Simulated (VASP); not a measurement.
Input of a VASP 6.6.1 run:

File INCAR:

```
ALGO     = Normal         # electronic algorithm
DIPOL    = 0.5 0.5 0.500
EDIFF    = 1E-7           # SCF threshold, eV
ENCUT    = 700            # plane-wave cutoff, eV
GGA      = PE             # functional
IDIPOL   = 3            
ISIF     = 2              # what is computed and relaxed
ISMEAR   = 0              # smearing method
KPAR     = 2            
LASPH    = True           # aspherical terms in the spheres
LCHARG   = True           # write CHGCAR
LDIPOL   = True         
LREAL    = False          # projectors in reciprocal space
LVACPOTAV= True         
LVHAR    = True         
LWAVE    = False          # write WAVECAR
NELM     = 100            # most SCF steps
PREC     = Accurate       # precision mode
SIGMA    = 0.03           # smearing width, eV
```

File KPOINTS:

```
k-points
0
Gamma
  6 6 1
```

POSCAR

```
PbSe                                    
1.0
    4.3973132200      0.0000000000      0.0000000000
    0.0000000000      4.3973132200      0.0000000000
    0.0000000000      0.0000000000     23.3281100000
  Pb              Se            
     4     4
Direct
     0.0000000000000000    0.0000000000000000    0.3055259806021610
     0.5000000000000000    0.5000000000000000    0.4264968274678425
     0.0000000000000000    0.0000000000000000    0.5735031725321575
     0.5000000000000000    0.5000000000000000    0.6944740193978389
     0.5000000000000000    0.5000000000000000    0.3019764871489837
     0.0000000000000000    0.0000000000000000    0.4289638958394024
     0.5000000000000000    0.5000000000000000    0.5710361041605977
     0.0000000000000000    0.0000000000000000    0.6980235128510165
```

Potentials or basis: VASP PAW PBE potentials, release 64 (Pb_d, Se).

Command:

```console
$ cat potpaw_PBE.64/Pb_d/POTCAR potpaw_PBE.64/Se/POTCAR > POTCAR
$ mpirun -np 2 vasp_std > vasp.out
```

**Question.** What does it give for the ionisation potential of the upper face?

**Answer.** 4.66 eV.

**Question.** Estimate the largest force.

**Answer.** 0.007 eV/Å.

**Question.** What does it give for the band gap on the k mesh?

**Answer.** 1.24 eV, direct.

Forces on the atoms (eV/Å):
```
Pb   0.000  0.000 -0.003
Pb   0.000  0.000  0.000
Pb   0.000  0.000  0.000
Pb   0.000  0.000  0.003
Se   0.000  0.000 -0.004
Se   0.000  0.000 -0.007
Se   0.000  0.000  0.007
Se   0.000  0.000  0.004
```

Caveat: spin-orbit coupling is left out, which as a rule narrows the gap of such compounds by several tenths of an eV.

Cost: the VASP run behind this took 6.4 min of wall time on 2 MPI ranks of Intel Xeon Platinum 8259CL (Skylake/Cascade Lake). The host was shared with other jobs.
